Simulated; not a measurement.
## YbGePd: settings compared

Run with:

```bash
dft run input.yaml --threads 1 --pin off --max-ram 2560MiB --backend cpu --events-out ev --progress --plain --runs-dir out
```

The input file (plane waves):

```yaml
crystal:
  lattice:
    - [-2.174182, 3.472658, 3.744122]
    - [4.348363, 0.0, 0.0]
    - [2.174182, 3.472658, -3.744122]
  atoms:
    - { symbol: Ge, position: [0.656, 0.341, 0.974] }
    - { symbol: Ge, position: [0.026, 0.341, 0.344] }
    - { symbol: Pd, position: [0.2275, 0.0057, 0.2161] }
    - { symbol: Pd, position: [0.7839, 0.0057, 0.7725] }
    - { symbol: Yb, position: [0.6371, 0.6371, 0.3629] }
    - { symbol: Yb, position: [0.2077, 0.7077, 0.7923] }
  symmetry: { tolerance: 0.0003 }
kpoints:
  mp_grid: { grid: [5, 5, 5], shift: [0, 0, 0] }
magnetization:
  spin_polarized: false
scf:
  occupations: { method: gaussian, width: 0.0375 }
hamiltonian:
  pseudopotentials: { kind: paw }
  xc: r2scan
basis:
  ecutwfc: 500
output:
  forces: true
  stress: true
  eigenvalues: true
```

Origin of the cell: a known structure type with other elements, at an estimated volume, so it need not be a known compound.

Output of this run (shortened):

```
SCF iter   1: F=—  HF=-50194.585723 eV  Δρ=3.83e-2  dr2=1.42e0  dr2_τ=5.02e-2
SCF iter   2: F=—  HF=-50197.982758 eV  Δρ=2.82e-1  dr2=8.90e1  dr2_τ=1.17e-1  defer=163  recentre
SCF iter   3: F=—  HF=-50194.649773 eV  Δρ=3.38e-2  dr2=1.28e0  dr2_τ=1.43e-2  defer=102
SCF iter   4: F=—  HF=-50194.535843 eV  Δρ=2.09e-2  dr2=4.74e-1  dr2_τ=2.24e-3  defer=106
SCF iter   5: F=—  HF=-50194.507270 eV  Δρ=1.47e-2  dr2=2.47e-1  dr2_τ=8.74e-4  defer=154
[… 11 lines left out …]
SCF iter  17: F=—  HF=-50194.490682 eV  Δρ=1.06e-4  dr2=1.41e-5  dr2_τ=9.14e-9  defer=159  recentre
SCF iter  18: F=—  HF=-50194.490681 eV  Δρ=1.15e-5  dr2=1.73e-7  dr2_τ=6.37e-10  defer=159
SCF iter  19: F=—  HF=-50194.490681 eV  Δρ=1.29e-5  dr2=2.13e-7  dr2_τ=2.78e-10
SCF iter  20: F=—  HF=-50194.490681 eV  Δρ=1.32e-5  dr2=1.97e-7  dr2_τ=1.70e-10
SCF iter  21: F=-50194.490681 eV  HF=-50194.490681 eV  Δρ=2.48e-6  dr2=7.04e-9  dr2_τ=5.15e-10
SCF 1 converged in 21 iterations: F = -50194.490681 eV  dr2 = 7.04e-9
SCF converged after 21 iterations
Free energy (F): -50194.490681 eV
Harris-Foulkes:  -50194.490681 eV  (|F-HF|=2.90e-9)
Internal energy: -50194.486588 eV  (E = F + TS)
E sigma→0 (E₀):  -50194.488635 eV
Entropy (-TS):   -0.004093 eV (-0.682 meV/atom)
Fermi energy:    15.745551 eV
--- Per-component energies (eV) ---
  E_band       = -337.949296
  E_kinetic    = 1982.803587
  E_local      = -18934.969411  (includes V_loc(G=0)·N_el)
  E_nonlocal   = 2342.668270
  E_hartree    = 8182.468724
  E_xc         = -790.616197
  E_vxc        = -1075.332996  (∫ρ·V_xc dr)
  E_paw        = -26328.391017  (= ΣΔE_a)
  E_vpaw       = -1089.908342  (= ΣTr[D̂ρ^β])
  E_aug_tail   = 0.000249  (compensation charges beyond the density's cutoff)
  E_vtau       = 71.849817  (kinetic-family band-sum trace: ∫τ·v_τ [+ j·A + Jᵃ·Aᵃ] dr)
  E_ewald      = -16647.073502
  E_core_change = -1.377292  (= ΣΔE_core)
  E_smearing   = -0.004093  (= −TS)
  Σ components = -50194.490681   (vs F -50194.490681, Δ=0.00e0)
--- Forces (eV/Å), atoms counted from 1 ---
  atom   1  Ge     0.000000    -0.630180    -0.209894
  atom   2  Ge     0.000000     0.630180    -0.209894
  atom   3  Pd    -0.000000    -0.155382     0.254066
  atom   4  Pd    -0.000000     0.155382     0.254066
  atom   5  Yb     0.000000    -0.000000    -0.401791
  atom   6  Yb    -0.000000     0.000000     0.313440
  max |Σ_I F_I| component: 6.47e-6 eV/Å
--- Stress (GPa, compression-positive) ---
        3.454745      -0.000000       0.000000
       -0.000000       2.712299      -0.000000
        0.000000      -0.000000       2.926185
  P = ⅓ Tr σ = 3.0311 GPa (30.311 kbar)
```

The same input was run again with these changes:

1. `scf.lower_state_search` default → "off"; `scf.mixing.preconditioner` default → local_kerker
2. `scf.mixing.preconditioner` default → local_kerker; `scf.algorithm` default → density_mixing; `scf.occupations.method` gaussian → methfessel_paxton; `scf.occupations.width` 0.0375 → 0.1
3. `basis.xc_grid` default → 1
4. `crystal.atoms[0].symbol` Ge → GEx; `scf.max_iter` default → 60

| run | end | SCF iterations | P (GPa) | max force component (eV/Å) | moment (μB) | ΔE(σ→0) (meV/atom) |
| --- | --- | --- | --- | --- | --- | --- |
| base | converged | 21 | 3.03 | 0.630 | – | 0 |
| 1 | converged | 19 | 3.03 | 0.630 | – | 0.00 |
| 2 | converged | 24 | 2.95 | 0.635 | – | -0.58 |
| 3 | converged | 20 | 3.03 | 0.628 | – | -0.03 |
| 4 | input refused | 0 | – | – | – | – |

Energies are compared only where functional, datasets, charge and starting cell are the same.

Caveats of the base run: f shells without a U or exact exchange are poorly placed; no spin polarisation, so a magnetic state may lie lower; no spin-orbit coupling, though heavy elements are present; the k mesh is coarse if the cell is a metal.

The base run took 85 s on 1 thread of Arm Neoverse V2, with other jobs on the host, peak memory 0.7 GiB, from the program's own first density.
